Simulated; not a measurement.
A relaxed cell of CoRu3 is given with its symmetry left out. The cell was found from a structure generator's guess, not taken from experiment.

Level of theory: DFT PBE, scalar-relativistic, plane waves, PAW. Cutoff 420 eV, Γ-centred mesh, Gaussian smearing, no spin polarisation.

```yaml
crystal:
  lattice:
    - [2.63602, -3.74220, 0.00000]
    - [2.63602, 3.74220, 0.00000]
    - [0.00000, 0.00000, 2.64982]
  atoms:
    - { symbol: Co, position: [0.00000, 0.00000, 0.00000] }
    - { symbol: Ru, position: [0.50000, 0.50000, 0.00000] }
    - { symbol: Ru, position: [0.00000, 0.50000, 0.50000] }
    - { symbol: Ru, position: [0.50000, 0.00000, 0.50000] }
```

Formation energies are uncorrected and refer to the elements' standard structures at the same level.

Question: What space group does it have?

Answer: Cmmm (No. 65), with Co and Ru ordered on fcc sites. Conventional cell: a = 5.272 Å, b = 7.484 Å, c = 2.650 Å. Around Co lie 10 Ru at 2.64 Å and 2 Co at 2.65 Å; Ru on a site of symmetry mmm is surrounded by 2 Co at 2.64 Å and 10 Ru at 2.64–2.65 Å; Ru on a site of symmetry 2/m has 8 Ru at 2.64–2.65 Å and 4 Co at 2.64 Å.

Question: How far does it lie from the elements in energy?

Answer: +0.17 eV/atom. It can't be a ground state, since the elements alone are lower.

Question: Is it a metal?

Answer: Yes, bands cross the Fermi level on the 12×12×18 mesh.

The last run used a 12×12×18 mesh (in the run's order of axes) for its 4-atom cell and Gaussian smearing of 0.10 eV. Trial moments died out on the coarse mesh, so the last step has no spin; another magnetic start might hold. A later test with randomly moved atoms came back to the same energy, though modes that don't fit the test's cell weren't probed.

Wall-clock times with 4 atoms in the input, where recorded: PBE single point, 13 s; PBE cell relaxation (2 runs), 45 s to 2.1 min each. They ran on 4 threads of Intel Xeon at 2.5 GHz (Skylake/Cascade Lake). Launch command: `dft run input.yaml --threads 4 --pin off --max-ram 8192MiB --backend cpu --events-out ev --progress --plain --runs-dir out`. Each time covers all that its run computed. The hosts were shared, so the times are rough. The program was a development build.
